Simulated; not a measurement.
Computed with an electronic-structure code, DFT PBE, scalar-relativistic, plane waves, PAW. Several structures of PdAu were relaxed, and the powder pattern of one of them was computed from 10° to 70° in 2θ (λ = 1.5406 Å; lines under 1 % are left out).

Cu Kα1 powder pattern (kinematic, no thermal factors).
```tsv
2θ (°)	relative intensity
22.00	8
31.19	7
38.50	100
44.69	33
44.88	16
50.35	4
55.66	3
65.05	11
65.20	21
69.58	2
```

Question: Which structure gives it?
A.

```cif
data_structure
_symmetry_space_group_name_H-M 'Fm-3m'
_symmetry_Int_Tables_number 225
_cell_length_a 5.3628
_cell_length_b 5.3628
_cell_length_c 5.3628
_cell_angle_alpha 90.000
_cell_angle_beta 90.000
_cell_angle_gamma 90.000
_cell_volume 154.23
loop_
_atom_site_label
_atom_site_type_symbol
_atom_site_symmetry_multiplicity
_atom_site_Wyckoff_symbol
_atom_site_fract_x
_atom_site_fract_y
_atom_site_fract_z
_atom_site_occupancy
Pd1 Pd 4 a 0.00000 0.00000 0.00000 1
Au1 Au 4 b 0.50000 0.00000 0.00000 1
```

B.

```cif
data_structure
_symmetry_space_group_name_H-M 'P4/mmm'
_symmetry_Int_Tables_number 123
_cell_length_a 2.8653
_cell_length_b 2.8653
_cell_length_c 4.0361
_cell_angle_alpha 90.000
_cell_angle_beta 90.000
_cell_angle_gamma 90.000
_cell_volume 33.14
loop_
_atom_site_label
_atom_site_type_symbol
_atom_site_symmetry_multiplicity
_atom_site_Wyckoff_symbol
_atom_site_fract_x
_atom_site_fract_y
_atom_site_fract_z
_atom_site_occupancy
Pd1 Pd 1 a 0.00000 0.00000 0.00000 1
Au1 Au 1 d 0.50000 0.50000 0.50000 1
```

C.

```cif
data_structure
_symmetry_space_group_name_H-M 'P6_3/mmc'
_symmetry_Int_Tables_number 194
_cell_length_a 4.0484
_cell_length_b 4.0484
_cell_length_c 5.5252
_cell_angle_alpha 90.000
_cell_angle_beta 90.000
_cell_angle_gamma 120.000
_cell_volume 78.42
loop_
_atom_site_label
_atom_site_type_symbol
_atom_site_symmetry_multiplicity
_atom_site_Wyckoff_symbol
_atom_site_fract_x
_atom_site_fract_y
_atom_site_fract_z
_atom_site_occupancy
Pd1 Pd 2 a 0.00000 0.00000 0.00000 1
Au1 Au 2 c 0.33333 0.66667 0.25000 1
```

Answer: B. Its strongest line, at 2θ = 38.50°, has d = λ/(2 sin θ) = 2.336 Å and is the (1 0 1) reflection of the conventional P4/mmm cell with a = 2.865 Å, c = 4.036 Å. The others have their strongest lines at 33.4° (A); 30.2° (C).

The cells needn't be stable.
